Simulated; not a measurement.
# How far is this Ga₅As₂N₃ from the hull?

Level of theory: DFT PBE, scalar-relativistic, plane waves, PAW. All cells share a 420 eV cutoff and Γ-centred k meshes spaced at most about 0.3 Å⁻¹ (about 0.25 or finer for metals, 2π included). No spin polarisation.

Energies over the elements count from the elements' standard structures at the same level (N₂ as a molecule), with no fitted energy shifts.

These are static total energies at zero pressure. The reference form of As is held partly by dispersion forces, which this level lacks.

The competitors are the elements and 4 reference phases of this chemical system (from databases or known types: Ga2AsN, Ga3As, GaAs, GaN), relaxed at the same level; other known phases may be missing.

The candidate was reached from: As and N ordered on zinc blende sites.

```cif
data_structure
_symmetry_space_group_name_H-M 'P 1'
_symmetry_Int_Tables_number 1
_cell_length_a 12.5994
_cell_length_b 12.5994
_cell_length_c 12.5994
_cell_angle_alpha 163.674
_cell_angle_beta 163.674
_cell_angle_gamma 23.168
_cell_volume 158.02
loop_
_atom_site_label
_atom_site_type_symbol
_atom_site_fract_x
_atom_site_fract_y
_atom_site_fract_z
_atom_site_occupancy
Ga1 Ga 0.62783 0.62783 0.00000 1
Ga2 Ga 0.21004 0.21004 0.00000 1
Ga3 Ga 0.78996 0.78996 0.00000 1
Ga4 Ga 0.37217 0.37217 0.00000 1
Ga5 Ga 0.00000 0.00000 0.00000 1
As1 As 0.93653 0.43653 0.50000 1
As2 As 0.56347 0.06347 0.50000 1
N1 N 0.16992 0.66992 0.50000 1
N2 N 0.75000 0.25000 0.50000 1
N3 N 0.33008 0.83008 0.50000 1
```

The lowest competing mixture at this composition:

```tsv
phase	space group	source	share of atoms	ΔE_f (eV/atom)
GaAs	F-43m (No. 216)	COD	0.4000	-0.352
GaN	P6_3mc (No. 186)	Materials Project	0.6000	-0.443
```

Problem. What are the hull's energy here, the candidate's formation energy and its margin?

Solution. The hull lies at -0.407 eV/atom, the weighted sum of the last column. The candidate has -0.145 eV/atom, which is 0.26 eV/atom above it. The candidate matches no cell in the subsets of the Crystallography Open Database and the Materials Project at hand. A phase this far over the hull is unlikely to be made.
